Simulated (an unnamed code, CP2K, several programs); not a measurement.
Energy against volume for AlGaN2, ordered on the zincblende lattice (R3m) with 4 atoms a cell, at fixed shape and fractional coordinates, computed by several methods (PBE and r2SCAN, where shown, with plane waves in the unnamed code); the cell shown is that of r2SCAN. With free coordinates or axes held, a curve is too stiff, and on another method's shape its minimum isn't the method's own volume. Space group R3m (No. 160), trigonal; conventional cell a = 3.135 Å, c = 15.360 Å, 10.90 Å³ an atom. Al is surrounded by 4 N at 1.88–1.91 Å; Ga is surrounded by 4 N at 1.93–1.96 Å; N is surrounded by 3 Al at 1.91 Å and 1 Ga at 1.96 Å; N is surrounded by 1 Al at 1.88 Å and 3 Ga at 1.93 Å. Simulation only: spin-unpolarised, and no claim that this is the phase found in nature. Energies count from each curve's lowest point; fits are third-order Birch-Murnaghan.

```yaml
crystal:
  lattice:
    - [1.56772, 0.90513, 5.12016]
    - [-1.56772, 0.90513, 5.12016]
    - [0.00000, -1.81025, 5.12016]
  atoms:
    - { symbol: Al, position: [0.00026, 0.00026, 0.00026] }
    - { symbol: Ga, position: [0.49980, 0.49980, 0.49980] }
    - { symbol: N, position: [0.37234, 0.37234, 0.37234] }
    - { symbol: N, position: [0.87760, 0.87760, 0.87760] }
```

PBE/DZVP (CP2K), on the shape of the cell shown:
```csv
V (Å³/atom),E (meV/atom)
9.590,187.55
10.244,62.64
10.898,6.22
11.552,0.00
12.206,30.99
```
V₀ = 11.31 Å³ an atom and B₀ = 174 GPa.

Task: r2SCAN, on the shape of its own relaxed cell, gives
```csv
V (Å³/atom),E (meV/atom)
10.244,27.71
10.571,6.57
10.898,0.00
11.225,5.95
11.552,22.63
```
What equilibrium volume and bulk modulus follow?

Result: V₀ = 10.90 Å³ an atom and B₀ = 204 GPa.

PBE/SZV (CP2K), on the shape of the cell shown:
```
V (Å³/atom)  E (meV/atom)
      9.590        301.05
     10.244        132.14
     10.898         38.31
     11.552          0.00
     12.206          3.06
```
V₀ = 11.82 Å³ an atom and B₀ = 162 GPa.

PBE, on the shape of its own relaxed cell:
```csv
V (Å³/atom),E (meV/atom)
10.536,25.55
10.872,6.05
11.209,0.00
11.545,5.53
11.881,20.91
```
V₀ = 11.21 Å³ an atom and B₀ = 183 GPa.

light PBE (260 eV and a coarse mesh), on the shape of the cell shown:
```csv
V (Å³/atom),E (meV/atom)
10.026,167.01
10.462,70.36
10.898,13.27
11.334,0.00
11.770,10.79
12.206,28.51
```
The points scatter about the fit by more than 0.3 meV an atom, since at so low a cutoff the number of plane waves jumps with the volume, so no fit is quoted.

Wall time of the runs with 4 atoms in the input, where recorded: PBE single point in the unnamed code (11 runs), 0.49 to 2.2 s each; r2SCAN single point in the unnamed code (5 runs), 5.1 to 5.4 s each. They ran on 2 threads of Arm Neoverse V2. Each time covers all that its run computed. The hosts were shared, so the times are rough. The unnamed code was a development build.
